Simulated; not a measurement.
Guessed and relaxed cells of Sb2O5

A trial structure of Sb2O5 was built thus: 5-connected net, bridging atoms on its edges (P4/mmm, No. 123). The dimensions are guesses.

start.cif

```cif
data_structure
_symmetry_space_group_name_H-M 'P4/mmm'
_symmetry_Int_Tables_number 123
_cell_length_a 9.3790
_cell_length_b 9.3790
_cell_length_c 3.8861
_cell_angle_alpha 90.000
_cell_angle_beta 90.000
_cell_angle_gamma 90.000
_cell_volume 341.85
loop_
_atom_site_label
_atom_site_type_symbol
_atom_site_symmetry_multiplicity
_atom_site_Wyckoff_symbol
_atom_site_fract_x
_atom_site_fract_y
_atom_site_fract_z
_atom_site_occupancy
Sb1 Sb 4 n 0.20704 0.50000 0.00000 1
O1 O 4 o 0.20704 0.50000 0.50000 1
O2 O 2 f 0.00000 0.50000 0.00000 1
O3 O 4 j 0.35352 0.35352 0.00000 1
```

Theory: DFT PBE, scalar-relativistic, plane waves, PAW. Cutoff 420 eV, Gaussian smearing, Γ-centred meshes. Cell and atoms relax first on a coarse mesh and then on a finer one. In between, the cell is made exact in the group found at 0.06 Å. In metals the finer mesh still leaves noise of several meV/atom or more. The steps can't lower the symmetry of their start. No spin polarisation.

end.cif

```cif
data_structure
_symmetry_space_group_name_H-M 'P4/mmm'
_symmetry_Int_Tables_number 123
_cell_length_a 8.9517
_cell_length_b 8.9517
_cell_length_c 3.8575
_cell_angle_alpha 90.000
_cell_angle_beta 90.000
_cell_angle_gamma 90.000
_cell_volume 309.12
loop_
_atom_site_label
_atom_site_type_symbol
_atom_site_symmetry_multiplicity
_atom_site_Wyckoff_symbol
_atom_site_fract_x
_atom_site_fract_y
_atom_site_fract_z
_atom_site_occupancy
Sb1 Sb 4 n 0.21356 0.50000 0.00000 1
O1 O 4 o 0.23251 0.50000 0.50000 1
O2 O 2 f 0.00000 0.50000 0.00000 1
O3 O 4 j 0.29881 0.29881 0.00000 1
```

The symmetry stays P4/mmm (No. 123). The volume per atom shrinks by 9.6 %, from 24.4 to 22.1 Å³. The shortest distance goes from 1.94 Å (Sb–O) to 1.91 Å (Sb–O). The energy falls by about 0.12 eV/atom (the start's value is from the coarse mesh).

```
Volume per atom                            : 22.08 Å³
Density                                    : 3.48 g/cm³
Energy over the elements                   : −0.97 eV/atom
Gap on the 4×4×10 mesh of the 14-atom cell : 0 eV (the bands overlap slightly)
```

Energies over the elements count from the elements' standard structures at the same level (O₂ as a molecule), with no fitted energy shifts.

The last run used Gaussian smearing of 0.10 eV. These runs have no spin–orbit coupling, which can matter for Sb. The zero gap may come from the functional, which often closes small gaps. Symmetry constrained the relaxation, so the result can be a saddle point. In all, the 3 runs took 7.9 min on 1 thread of Arm Neoverse V1, on a shared host. Another cell of Sb2O5 relaxed alike, in P-62m, lies 25 meV/atom lower, so this cell isn't the stable form at this level.
